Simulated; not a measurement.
Pressure against volume in Mg3ZrN3

The structure comes from a generated guess, relaxed at this level; another structure or a mixture of phases may lie lower.

All numbers below come from DFT PBE, scalar-relativistic, plane waves, PAW. Plane waves to 420 eV, an 8×8×8 mesh through Γ for the 7-atom cell and 0.10 eV Gaussian smearing; no spin polarisation.

```yaml
crystal:
  lattice:
    - [4.46444, 0.00000, 0.00000]
    - [0.00000, 4.46444, 0.00000]
    - [0.00000, 0.00000, 4.46444]
  atoms:
    - { symbol: Mg, position: [0.00000, 0.50000, 0.00000] }
    - { symbol: Mg, position: [0.00000, 0.00000, 0.50000] }
    - { symbol: Mg, position: [0.50000, 0.00000, 0.00000] }
    - { symbol: Zr, position: [0.50000, 0.50000, 0.50000] }
    - { symbol: N, position: [0.50000, 0.00000, 0.50000] }
    - { symbol: N, position: [0.50000, 0.50000, 0.00000] }
    - { symbol: N, position: [0.00000, 0.50000, 0.50000] }
```

The cell was set to several volumes, with shape and atoms relaxed at each where symmetry leaves them free. Pressure is positive in compression, and energies count from the lowest row. No row has a gap on its mesh.

| row | V (Å³/atom) | P (GPa) | ΔE (meV/atom) |
| --- | --- | --- | --- |
| 1 | 11.186 | 24.63 | 105.1 |
| 2 | 11.568 | ? | ? |
| 3 | 11.949 | 10.41 | 23.5 |
| 4 | 12.330 | 4.80 | 5.6 |
| 5 | 12.712 | 0.00 | 0.0 |
| 6 | 13.093 | -4.12 | 5.0 |
| 7 | 13.474 | -7.65 | 19.1 |
| 8 | 13.983 | -11.58 | 49.8 |

Question: Find B = −V·ΔP/ΔV from rows 4 and 6 and from rows 1 and 3, and from the two its slope B′ and its value B0 at zero pressure.

Answer: Rows 4 and 6 give −(12.330 + 13.093)/2 × (-4.12 − (4.80))/(13.093 − 12.330) = 148.6 GPa at a mean pressure of 0.34 GPa. Rows 1 and 3 give −(11.186 + 11.949)/2 × (10.41 − (24.63))/(11.949 − 11.186) = 215.6 GPa at a mean pressure of 17.52 GPa. So B′ = (215.6 − 148.6)/(17.52 − (0.34)) = 3.90 and B0 = 148.6 − 3.90 × (0.34) = 147.3 GPa. A third-order Birch–Murnaghan fit to all the energies gives B0 = 147.8 GPa and B′ = 4.1.

Question: Estimate the pressure and energy of row 2.

Answer: From row 5, V0 = 12.712 × (1 + (0.00)/147.3) = 12.712 Å³/atom. Murnaghan's form P = (B0/B′)·[(V0/V)^B′ − 1] gives (147.3/3.90) × [(12.712/11.568)^3.90 − 1] = 16.79 GPa; the computed pressure is 16.96 GPa, so the estimate is off by -0.17 GPa. The work of compression from row 3, with the mean of the two pressures, gives ΔE = 23.5 + (16.79 + 10.41)/2 × (11.949 − 11.568)/160.2 × 1000 = 55.8 meV/atom (1 eV/Å³ = 160.2 GPa); the computed value is 55.9 meV/atom.

All volumes keep the k mesh of the relaxed cell. A later test with randomly moved atoms came back to the same energy, though modes that don't fit the test's cell weren't probed.

Wall-clock times with 7 atoms in the input, where recorded: PBE single point (7 runs), 4.5 to 6.5 s each; PBE cell relaxation (2 runs), 18 to 28 s each. They ran on one thread of Intel Xeon Platinum 8375C (Ice Lake). Launch command: `dft run input.yaml --threads 1 --pin off --max-ram 2560MiB --backend cpu --events-out ev --progress --plain --runs-dir out`. The times give a sense of scale, and aren't a controlled comparison. The hosts were shared, so the times are rough. The program was a development build.
